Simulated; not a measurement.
# Sn3GeTe4: stable or not

It was reached by relaxing an invented guess, and it needn't be the stable form of this composition.

Theory: DFT PBE, scalar-relativistic, plane waves, PAW. Cutoff 420 eV, Γ-centred 6×6×6 mesh (8-atom cell), Gaussian smearing of 0.01 eV, no spin polarisation.

```
Sn Ge Te
1.0
     4.47073    2.58118    3.74466
    -4.47073    2.58118    3.74466
     0.00000   -5.16235    3.74466
Sn Ge Te
3 1 4
Direct
  0.49453 0.49453 0.99412
  0.49453 0.99412 0.49453
  0.99412 0.49453 0.49453
  0.97132 0.97132 0.97132
  0.50828 0.50828 0.50828
  0.00592 0.00592 0.52399
  0.00592 0.52399 0.00592
  0.52399 0.00592 0.00592
```

The zero of energy is the elements' standard structures at the same level; no fitted shifts are applied. The references include grey tin.

Question: These tests were run: energy against the elements; phonons at Γ; elastic tensor. What do they show?

Answer:

```
                       test                       result
energy against the elements               −0.228 eV/atom
               phonons at Γ  lowest optical mode 31 cm⁻¹
             elastic tensor      least eigenvalue 12 GPa
```

It fails none of these tests. Other phases of the system weren't compared here, so this isn't yet thermodynamic stability. Phonons away from Γ weren't computed.

These runs have no spin–orbit coupling, which can matter for Te. The reference form of Te is held partly by dispersion forces, which this level lacks. The run for the phonons used a 6×6×6 k mesh. The run for the elastic tensor used a 6×6×6 k mesh.

Wall times, where recorded: PBE single point (8 atoms), 2.3 s; PBE cell relaxation (2 runs, 8 atoms), 18 to 43 s each; PBE phonon run, 5.1 min; PBE elastic-constant run (8 atoms), 8.6 min. They ran on 4 threads of Intel Xeon 6975P-C (Granite Rapids). Launch command: `dft run input.yaml --threads 4 --pin off --max-ram 8192MiB --backend cpu --events-out ev --progress --plain --runs-dir out`. This isn't a like-for-like benchmark. The hosts were shared with other jobs. The program was a development build.
